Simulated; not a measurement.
The calculation used DFT PBE, scalar-relativistic, plane waves, PAW. All cells share a 420 eV cutoff and Γ-centred k meshes spaced at most about 0.3 Å⁻¹ (about 0.25 or finer for metals, 2π included). No spin polarisation.

Each guess is relaxed in cell and atoms at zero pressure, on a coarse mesh first where it starts far from rest and then on a converged one. The steps can't lower the symmetry of the start, but it can rise. Energies are static (0 K, no zero-point motion).

Two unrelaxed guesses for Os4C:

Guess 1.

```
CELL_PARAMETERS angstrom
0.00000 4.58680 4.58680
4.58680 0.00000 4.58680
4.58680 4.58680 0.00000
ATOMIC_POSITIONS crystal
Os 0.37613 0.37613 0.37613
Os 0.37613 0.37613 0.87162
Os 0.37613 0.87162 0.37613
Os 0.87387 0.87387 0.37838
Os 0.87387 0.87387 0.87387
Os 0.87162 0.37613 0.37613
Os 0.87387 0.37838 0.87387
Os 0.37838 0.87387 0.87387
C 0.00000 0.00000 0.00000
C 0.25000 0.25000 0.25000
```

Guess 2.

```
CELL_PARAMETERS angstrom
-2.58904 2.58904 2.58904
2.58904 -2.58904 2.58904
2.58904 2.58904 -2.58904
ATOMIC_POSITIONS crystal
Os 0.50000 0.50000 0.50000
Os 0.50000 0.00000 0.00000
Os 0.00000 0.00000 0.50000
Os 0.00000 0.50000 0.00000
C 0.00000 0.00000 0.00000
```

Question: Do they relax into the same structure? If not, which is lower?

Answer: No. Guess 1 ends lower, by 0.69 eV/atom. Guess 1: Fd-3m at 19.3 Å³/atom → Fd-3m at 13.6 Å³/atom; Guess 2: Im-3m at 13.9 Å³/atom → Im-3m at 14.1 Å³/atom. Counting Os atoms around C (those within 1.25 times the shortest such distance or 1.15 times the sum of covalent radii), the end of guess 1 has C 4 and the end of guess 2 has C 8. End of guess 1. Conventional cell: a = 8.169 Å. Os has 1 C at 1.95 Å, 3 Os at 2.59 Å and 6 Os at 2.90 Å; around C lie 4 Os at 1.95 Å. End of guess 2. Conventional cell: a = 5.205 Å. Around Os lie 2 C at 2.25 Å and 6 Os at 2.60 Å; C is surrounded by 8 Os at 2.25 Å.

Ends held by symmetry can be saddle points. Neither end is the lowest form computed: that has space group P4mm (No. 99) and lies 60 meV/atom below the better end. Even the lowest of the cells shown lies +0.69 eV/atom against the elements. These runs have no spin–orbit coupling, which can matter for Os. Some structure types and database cells were kept out of the candidates from the start, so a known form may be missing.
